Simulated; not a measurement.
**Structure relaxation of NiTe2**

Level of theory: DFT PBE, scalar-relativistic, plane waves, PAW. Cutoff 420 eV, Γ-centred k mesh, Gaussian smearing, no spin polarisation in the final step.

The start puts NiTe2 on the fluorite structure type (Fm-3m, No. 225), with Ni in place of Ca, Te in place of F, at a guessed volume.

```
CELL_PARAMETERS angstrom
0.00000 3.18193 3.18193
3.18193 0.00000 3.18193
3.18193 3.18193 0.00000
ATOMIC_POSITIONS crystal
Ni 0.00000 0.00000 0.00000
Te 0.25000 0.25000 0.25000
Te 0.75000 0.75000 0.75000
```

Cell and atoms relax at zero pressure; the relaxation can't lower the symmetry of the start. After a coarse first stage the cell is made exact in the group found at 0.06 Å.

Formation energies are uncorrected and refer to the elements' standard structures at the same level.

Task: Describe the relaxed structure.

Result: It keeps Fm-3m (No. 225). The result has the fluorite structure. Conventional cell: a = 6.568 Å. Around Ni lie 8 Te at 2.84 Å; Te is coordinated by 4 Ni at 2.84 Å and 6 Te at 3.28 Å.

```xyz
3
Lattice="0.0000 3.2842 3.2842 3.2842 0.0000 3.2842 3.2842 3.2842 0.0000" Properties=species:S:1:pos:R:3 pbc="T T T"
Ni    0.0000    0.0000    0.0000
Te    1.6421    1.6421    1.6421
Te    4.9263    4.9263    4.9263
```

Task: What are its volume, energy, density and gap?

Result: The volume per atom is 23.62 Å³, the density is 7.36 g/cm³ and the energy over the elements is 0.14 eV/atom. The gap on the 12×12×12 mesh is 0 eV (a metal).

The final run used a 12×12×12 mesh on its 3-atom cell and 0.10 eV smearing. The k mesh leaves about 4 meV/atom of noise in metals. Spin–orbit coupling is left out. A structure relaxed within its symmetry needn't be a true minimum. The steps took roughly 50 core-seconds in all.

Cost: 3 runs of about 0.85 core-minutes in all, on Intel Xeon Platinum 8259CL (Skylake/Cascade Lake) (shared hosts).